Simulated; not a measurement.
Level of theory: DFT PBE, scalar-relativistic, plane waves, PAW. All cells share a 420 eV cutoff and Γ-centred k meshes spaced about 0.3 Å⁻¹ or finer (0.25 for metals, 2π included). No spin polarisation.

Relaxed structures of LaBe₂, with energies over the first row. Coordination counts all near atoms (those within 1.25 times the shortest distance at each site; a plus sign parts nearer from farther groups; a slash parts the counts of unlike sites).

```
#                  form         sites  V (Å³/atom)   coordination  ΔE (meV/atom)
1                  Imma  La 4e; Be 8h         17.4  La 14, Be 4+2              0
2  ThSi2 type, I4_1/amd  La 4a; Be 8e         19.4    La 12, Be 3             77
```

A further structure, relaxed alike:

```yaml
crystal:
  lattice:
    - [4.13200, 0.00000, 0.00000]
    - [-2.06600, 3.57842, 0.00000]
    - [0.00000, 0.00000, 8.24578]
  atoms:
    - { symbol: La, position: [0.00000, 0.00000, 0.72783] }
    - { symbol: La, position: [0.33333, 0.66667, 0.12469] }
    - { symbol: Be, position: [0.50040, 0.49960, 0.45356] }
    - { symbol: Be, position: [0.50040, 0.00081, 0.45356] }
    - { symbol: Be, position: [0.99919, 0.49960, 0.45356] }
    - { symbol: Be, position: [0.00000, 0.00000, 0.37022] }
```

**Question.** Place it among the others.

**Answer.** It is the lowest, 86 meV/atom below row 1, with space group P3m1 (No. 156) and 20.3 Å³/atom. Counting all near atoms, this cell has La 6/7, Be 6 and row 1 has La 14, Be 4+2. La on its first site is surrounded by 7 Be at 2.95–3.06 Å and 9 La at 4.05–4.13 Å; La on its second site has 6 Be at 2.96–3.13 Å and 9 La at 4.05–4.13 Å; around Be on a site of symmetry m lie 6 Be at 2.06–2.18 Å and 3 La at 2.96–3.06 Å; Be on a site of symmetry 3m has 6 Be at 2.18 Å, 1 La at 2.95 Å and 3 La at 3.13 Å.

Even the lowest cell shown lies +0.07 eV/atom against the elements' standard structures at this level. With atoms moved at random, row 1 and the further cell came back. Row 2 had no clear such test and can be a saddle point. Some candidate types were left out of the draw beforehand, so a known form may be missing.

Wall times, where recorded: PBE cell relaxation (3 runs, 6 atoms), 97 s to 3.2 min each on one thread; PBE phonon run, 15 min on 3 threads. They ran on Intel Xeon at 2.7 GHz. Launch command of the longest: `dft run input.yaml --threads 3 --pin off --max-ram 7680MiB --backend cpu --events-out ev --progress --plain --runs-dir out`. Each time covers all that its run computed. The hosts were shared, and the program was a development build.
